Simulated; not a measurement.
# LaBi: pressure and energy less free atoms against volume per atom

All results are calculated. Periodic Kohn-Sham DFT of a crystal at fixed atoms; pressure and stress are positive in compression; the energy is the free energy less that of spherical unpolarised free atoms; site moments are those in the method's own spheres, positive along +z.

Cell of the first row (space group F-43m, No. 216):
```
cell vectors (Å)
   0.0000     3.6536     3.6536
   3.6536     0.0000     3.6536
   3.6536     3.6536     0.0000
atoms (fractions of the cell vectors)
La  0.00000  0.00000  0.00000
Bi  0.25000  0.25000  0.25000
```

Settings of every row: method all-electron LAPW; functional PBE; relativity scalar; k mesh 10x10x10; filling fermi-dirac; smearing width 0.05 eV; basis error target 1 meV/atom; nucleus gaussian.

Atom start moment: 0 on all atoms.

Limits: no spin-orbit coupling on heavy atoms; the cell comes from a prototype or a list of computed structures and needn't be the stable phase.

```csv
row,volume per atom (Å³),pressure (GPa),energy less free atoms (eV/atom)
1,48.772,?,?
2,49.788,0.633,-4.8859
3,50.804,0.013,-4.8879
4,51.821,-0.546,-4.8862
5,52.837,-1.051,-4.8811
```

Question: what pressure and energy less free atoms should row 1 give?

Worked fit of pressure. Take u = (V_r/V)^(2/3) − 1 with V_r = 51.312 Å³ an atom, which is twice the finite (Eulerian) strain; such expansions in the strain, on which the Birch-Murnaghan equation of state is built, carry the rest volume and the bulk modulus. The shown rows have u = 0.0203, 0.00666, -0.00656, -0.01934. Least squares give pressure = −0.2735 + 42.364 × u + 112.5 × u² GPa; a straight line predicts inner rows, each left out in turn, worse (root mean square 0.028 against 0.0013 GPa). The rows lie off it by 0.000, -0.001, 0.001, 0.000. The pressure vanishes at u = 0.0063, or V = 50.83 Å³ an atom, and there the bulk modulus at fixed shape and fractions is B = −V dP/dV = (2/3)(1 + u) dP/du = 29.4 GPa. The withheld row has u = 0.03442, so the fit gives −0.2735 + 42.364 × (0.03442) + 112.5 × (0.03442)² = 1.318 GPa.

The calculation gave 1.32 GPa. The fit lies 0.002 GPa (0.084 % of the column's range) below it; its largest miss of a shown row is 0.001 GPa. This row lies beyond the range of the fit.

Worked fit of energy less free atoms. Take u = (V_r/V)^(2/3) − 1 with V_r = 51.312 Å³ an atom, which is twice the finite (Eulerian) strain; such expansions in the strain, on which the Birch-Murnaghan equation of state is built, carry the rest volume and the bulk modulus. The shown rows have u = 0.0203, 0.00666, -0.00656, -0.01934. Least squares give energy less free atoms = −4.88749 − 0.1309 × u + 10.322 × u² eV/atom; a straight line predicts inner rows, each left out in turn, worse (root mean square 0.0026 against 1.8e-05 eV/atom). All shown rows lie on it to the printed digit. Its lowest point lies at u = 0.0063, or V = 50.83 Å³ an atom, and the curvature there gives the bulk modulus at fixed shape and fractions, B = (4/9)(1 + u)² E″(u)/V = 29.3 GPa. The withheld row has u = 0.03442, so the fit gives −4.88749 − 0.1309 × (0.03442) + 10.322 × (0.03442)² = -4.8798 eV/atom.

The calculation gave -4.8798 eV/atom. The fit meets it to the printed digit. This row lies beyond the range of the fit.

Run times: 5 timed runs behind this (inputs of 2 atoms) took 21 to 30 s of wall time each (median 23 s), on one thread (processor not recorded). The program was a development build.
